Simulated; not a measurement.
**AlH₃ at a changed volume — ²⁷Al NMR of the central transition**

Cell: a COD entry, relaxed with PBE at fixed cell and then changed (volume scaled by 0.96, ions relaxed).

Space group Pnnm (No. 58); a = 5.3079, b = 7.2561, c = 5.6970 Å.

```csv
site,Wyckoff,site symmetry,x,y,z
Al1,2b,..2/m,0.0000,0.0000,0.5000
Al3,4g,..m,0.7888,0.0878,0.0000
H7,2d,..2/m,0.0000,0.5000,0.5000
H9,8h,1,0.7930,0.0892,0.3008
H17,4g,..m,0.1036,0.1411,0.0000
H21,4g,..m,0.6828,0.3054,0.0000
```

One atom of each set is listed.

Method: Kohn–Sham DFT, PBE, plane waves and PAW, scalar-relativistic, 420 eV cutoff, Γ-centred 5×4×5 k-points, Fermi–Dirac smearing 0.02 eV.

²⁷Al has I = 5/2 and Q = 146.6 mb (Pyykkö 2018); at 23.5 T its Larmor frequency is ν₀ = 260.9 MHz. Only the quadrupole interaction is simulated: positions count from each site's isotropic chemical shift, and J coupling is left out, as are shift anisotropy and dipolar coupling, which fast spinning averages.

(1) Simulate the second-order pattern (fast magic-angle spinning, Gaussian broadening 0.02 kHz) of site Al3 (6 H at 1.66–1.76 Å).

Results:

(1) The calculation gives C_Q = -2.50 MHz and η = 0.69, so ν_Q = 0.375 MHz and the centre of gravity lies at -0.636 ppm (-0.166 kHz).

| offset (kHz) | height |
| --- | --- |
| -0.4085 | 0 |
| -0.3975 | 1 |
| -0.3865 | 4 |
| -0.3755 | 8 |
| -0.3646 | 9 |
| -0.3536 | 9 |
| -0.3426 | 12 |
| -0.3316 | 18 |
| -0.3206 | 23 |
| -0.3097 | 25 |
| -0.2987 | 26 |
| -0.2877 | 27 |
| -0.2767 | 28 |
| -0.2657 | 30 |
| -0.2547 | 32 |
| -0.2438 | 35 |
| -0.2328 | 39 |
| -0.2218 | 52 |
| -0.2108 | 85 |
| -0.1998 | 100 |
| -0.1889 | 88 |
| -0.1779 | 79 |
| -0.1669 | 80 |
| -0.1559 | 87 |
| -0.1449 | 91 |
| -0.1340 | 79 |
| -0.1230 | 66 |
| -0.1120 | 58 |
| -0.1010 | 53 |
| -0.0900 | 49 |
| -0.0791 | 46 |
| -0.0681 | 43 |
| -0.0571 | 41 |
| -0.0461 | 39 |
| -0.0351 | 37 |
| -0.0241 | 35 |
| -0.0132 | 28 |
| -0.0022 | 13 |
| 0.0088 | 2 |
| 0.0198 | 0 |

The run behind this (24 atoms in its input) took 24 s of wall time on one thread of Intel Xeon Platinum 8488C (Sapphire Rapids), with a peak memory of 0.59 GiB. The command was `dft run input.yaml --threads 1 --pin off --max-ram 3072MiB --backend cpu --events-out ev --progress --plain --runs-dir out`. The host was shared, so the time is rough. The program was a development build.
